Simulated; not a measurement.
## Is this Be2B structure a true minimum?

These are results of DFT PBE, scalar-relativistic, plane waves, PAW, not measurements. Plane waves to 420 eV, a k mesh through Γ of 18×18×18 on the computed 3-atom cell and Gaussian smearing (0.10 eV); no spin polarisation.

The cell below (3 atoms, Fm-3m (No. 225)) is relaxed within its symmetry. It is a trial structure, and others of Be2B can lie lower.

```yaml
crystal:
  lattice:
    - [0.00000, 2.28453, 2.28453]
    - [2.28453, 0.00000, 2.28453]
    - [2.28453, 2.28453, 0.00000]
  atoms:
    - { symbol: Be, position: [0.75000, 0.75000, 0.75000] }
    - { symbol: Be, position: [0.25000, 0.25000, 0.25000] }
    - { symbol: B, position: [0.00000, 0.00000, 0.00000] }
```

For the test a repeat of it with 6 atoms was strained at random by about 1.5 %, the atoms were moved at random (σ = 0.10 Å), and all was relaxed without symmetry on a coarse k mesh with 0.1 eV smearing.

For metals, differences of a few meV/atom aren't resolved.

Task: What happens?

Result: It returns to Fm-3m (No. 225), within 1 meV/atom of the start's energy. No instability shows in this cell, though one random start can't exclude a very soft mode.

Cost: 3 runs of about 8.3 core-minutes in all, on Arm Neoverse V1 (shared hosts).